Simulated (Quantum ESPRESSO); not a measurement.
# GaF in Quantum ESPRESSO: the effect of target pressure

Crystal: GaF.

```xyz
2
Lattice="0.0000 2.5770 2.5770 2.5770 0.0000 2.5770 2.5770 2.5770 0.0000" Properties=species:S:1:pos:R:3 pbc="T T T"
Ga    1.2885    1.2885    1.2885
F     0.0000    0.0000    0.0000
```

The cell was built by a generator and needn't be a form met in nature.

Alike in all runs:

| Property | Result |
| --- | --- |
| Program | Quantum ESPRESSO 7.5 |
| Task | phonons |
| Functional | PBE |
| Potentials or basis | PseudoDojo 0.4.1 SR PBE standard |
| Cutoff | 1143 eV |
| Density cutoff | 4572 eV |
| k mesh | 6 × 6 × 6, shifted |
| Occupations | fermi-dirac, width 0.05 eV |
| Spin | no spin polarisation |

Each run relaxes the cell or the atoms first.

| target pressure | relaxed volume (Å³/atom) | dielectric constant (mean) | highest phonon frequency (cm⁻¹) |
| --- | --- | --- | --- |
| -3 GPa | ? | ? | ? |
| 0 GPa | 21.77 | 4.21 | 89 |
| 3 GPa | 20.58 | 4.66 | 110 |

Q: What does the run with target pressure -3 GPa give?

A: Relaxed volume 22.90 Å³/atom; dielectric constant 3.89 mean; highest phonon frequency 67 cm⁻¹.

Caveats: the volume moved by over 15 % at a fixed basis, so the end points are rough; the cell is more than 3 GPa from zero pressure, which shifts response properties (some runs).

Run times: 3 timed runs behind this (PBE phonon) needed 15 to 16 min of wall time each, on one thread of Arm Neoverse V2. The hosts were shared with other jobs, which can slow a run.
